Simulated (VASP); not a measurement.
Input of a VASP 6.6.1 run:

Contents of run.py:

```python
from ase.calculators.vasp import Vasp
from ase.io import read
from ase.optimize import BFGSLineSearch

atoms = read('POSCAR')
calc = Vasp(
    directory='calc',
    xc='pbe',
    pp='PBE',
    setups={'base': 'minimal', 'W': '_sv'},
    prec='Accurate',
    encut=520,
    ediff=1e-07,
    ismear=-5,
    sigma=0.05,
    lreal=False,
    lasph=True,
    nelm=100,
    algo='Normal',
    isif=2,
    lwave=True,
    lcharg=False,
    ivdw=13,
    kpts=[8, 8, 8],
    gamma=True,
)
atoms.calc = calc
opt = BFGSLineSearch(atoms, trajectory='relax.traj')
converged = opt.run(fmax=0.02, steps=40)
print('converged:', converged)

print('energy (eV):', atoms.get_potential_energy())
print('free energy (eV):', atoms.get_potential_energy(force_consistent=True))
print('forces (eV/A):')
print(atoms.get_forces())
print('stress (eV/A^3, Voigt):', atoms.get_stress())
print('Fermi level (eV):', calc.get_fermi_level())
print('cell (A, degrees):', atoms.cell.cellpar())
print('volume (A^3):', atoms.get_volume())
print('scaled positions:')
print(atoms.get_scaled_positions())
```

POSCAR

```
Si2W
1.0
    0.0000000000      2.8741980800      2.8741980800
    2.8741980800      0.0000000000      2.8741980800
    2.8741980800      2.8741980800      0.0000000000
Si W
2 1
Direct
    0.2482380000      0.2467800000      0.2511640000
    0.7549960000      0.7484920000      0.7438060000
    0.0057030000     -0.0013070000     -0.0041820000
```

Potentials or basis: VASP PAW PBE potentials, release 64 (Si, W_sv).

The run is started by

```sh
$ python run.py
```

Q: What does it give for the band gap on the k mesh?

A: None (metal or under the smearing width).

Q: Estimate the dispersion energy per atom.

A: -0.498 eV.

Q: Estimate the energy gained by relaxing.

A: 1.0 meV/atom.

Forces on the atoms (eV/Å):
```
Si  -0.004  0.002  0.000
Si   0.000  0.006 -0.007
W    0.003 -0.008  0.008
```

Caveat: tetrahedron occupations give inexact forces and stress in metals. The run has no spin-orbit coupling, so splittings on W are missing.

Timing: the PBE+D4 relaxation behind this (3 atoms in its input) took 4.2 min (wall time) on one MPI rank of Intel Xeon Platinum 8488C (Sapphire Rapids). The host was shared with other jobs.
